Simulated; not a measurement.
An input:

```yaml
crystal:
  lattice:
    - [2.5303177015, 0.0, 0.0]
    - [0.0, 2.5303177015, 0.0]
    - [0.0, 0.0, 2.5303177015]
  atoms:
    - { symbol: Si, position: [0.0, 0.0, 0.0] }
hamiltonian:
  xc: pbe
  pseudopotentials:
    kind: paw
    paw:
      Si: "pseudopotentials/Si.paw"
basis:
  ecutwfc: 420
  fft_grid_basis: typed
kpoints:
  mp_grid: { grid: [20, 20, 20], shift: [0, 0, 0] }
magnetization:
  spin_polarized: false
scf:
  occupations: { method: fermi_dirac, width: 0.1 }
```

and its output:

```
Engine: dft, x86_64-unknown-linux-gnu
Pseudopotentials: kind: paw
Pseudopotential: Si, paw, valence charge 4, recommended cutoff 420 eV (normal) 
Functional definition: PBE
  parameter kappa = 0.804
  parameter beta = 0.06672455060314922
  exchange = pbe_x(kappa = kappa, mu = beta*pi^2/3)
  correlation = pbe_c(beta = beta)
Crystal: 1 atoms, lattice volume = 16.200 Å³
Basis set: ecut = 420 eV, 305 PW (Γ)
Bands: 6, of which v1, the nominal top of the filled ones, is band 2 counted from 1 (1 counted from 0)
Symmetry: 48 space group operations
Space group: Pm-3m (ITA 221), of the structure as read, at distance tolerance 2.5e-5 Å
k-points: 286 of 8000
Non-local potential: Si, projectors of the file, l = 0: 2, l = 1: 2, l = 2: 2
PAW form: soft (Blöchl's): semilocal exchange-correlation on the pseudo side does not see the compensation charge
PAW one-centre angular grid: Si, 110 points (default); XC on 64 Gauss nodes
Initial density: superposition of atomic densities (neutral atoms: chi_scale 0, normalization atom), corrected by the library's trained network
Initial wavefunctions: pseudopotential atomic-orbital guess
Functional: x = pbe(κ = 0.804, μ = 0.2195149727645171), c = pbe(β = 0.06672455060314922)
SCF iter   1: F=—  HF=-635.468553 eV  |F-HF|=—  |Δ(HF+E_count)|=         —  Δρ=1.50e-3  dr2=2.08e-4  ethr=1.77e-3  ⟨swp⟩=5.1  Hψ=16176  notcnv=0
SCF iter   2: F=—  HF=-635.468698 eV  |F-HF|=—  |Δ(HF+E_count)|=   1.45e-4  Δρ=8.26e-4  dr2=7.64e-5  ethr=5.20e-6  ⟨swp⟩=1.9  Hψ=4290  notcnv=0
SCF iter   3: F=—  HF=-635.468758 eV  |F-HF|=—  |Δ(HF+E_count)|=   6.09e-5  Δρ=1.80e-4  dr2=6.98e-6  ethr=1.91e-6  ⟨swp⟩=2.3  Hψ=2273  notcnv=0
SCF iter   4: F=—  HF=-635.468757 eV  |F-HF|=—  |Δ(HF+E_count)|=   1.64e-6  Δρ=6.45e-5  dr2=8.89e-7  ethr=1.74e-7  ⟨swp⟩=1.0  Hψ=1723  notcnv=0
iter 5 did not close the SCF: its close was put off for the readings that it lacked (scf_convergence_deferred on its scf_iter line)
SCF iter   5: F=-635.468757 eV  HF=-635.468757 eV  |F-HF|=1.85e-10  |Δ(HF+E_count)|=   2.90e-7  Δρ=2.43e-6  dr2=1.11e-9  ethr=2.22e-8  ⟨swp⟩=2.0  Hψ=2294  notcnv=0
SCF iter   6: F=-635.468757 eV  HF=-635.468757 eV  |F-HF|=9.98e-11  |Δ(HF+E_count)|=  4.07e-10  Δρ=1.34e-6  dr2=4.00e-10  ethr=2.79e-11  ⟨swp⟩=1.0  Hψ=4807  notcnv=0
SCF 1 converged in 6 iterations: F = -635.468757 eV  dr2 = 4.00e-10
SCF converged after 6 iterations
Free energy (F): -635.468757 eV
Harris-Foulkes:  -635.468757 eV  (|F-HF|=9.98e-11)
Internal energy: -635.454949 eV  (E = F + TS)
E sigma→0 (E₀):  -635.461853 eV
Entropy (-TS):   -0.013808 eV (-13.808 meV/atom)
Fermi energy:    8.744692 eV
--- Per-component energies (eV) ---
  E_band       = 14.125432
  E_kinetic    = 40.302813
  E_local      = -6.142712  (includes V_loc(G=0)·N_el)
  E_nonlocal   = 25.646950
  E_hartree    = 1.792821
  E_xc         = -55.485683
  E_vxc        = -47.146490  (∫ρ·V_xc dr)
  E_paw        = -512.396187  (= ΣΔE_a)
  E_vpaw       = -2.120824  (= ΣTr[D̂ρ^β])
  E_aug_tail   = 0.000007  (compensation charges beyond the density's cutoff)
  E_ewald      = -129.172958
  E_smearing   = -0.013808  (= −TS)
  E_closure    = 0.000000  (closes the sum)
  Σ components = -635.468757   (vs F -635.468757, Δ=0.00e0)
```

Command:

```sh
dft run input.yaml --threads 1 --pin off --max-ram 3584MiB --backend cpu --events-out ev --progress --plain --runs-dir out
```

On 1 thread of Intel(R) Xeon(R) Platinum 8259CL CPU @ 2.50GHz (Skylake/Cascade Lake) (shared host) this took about 3.4 s of wall time and 3 s of CPU time.
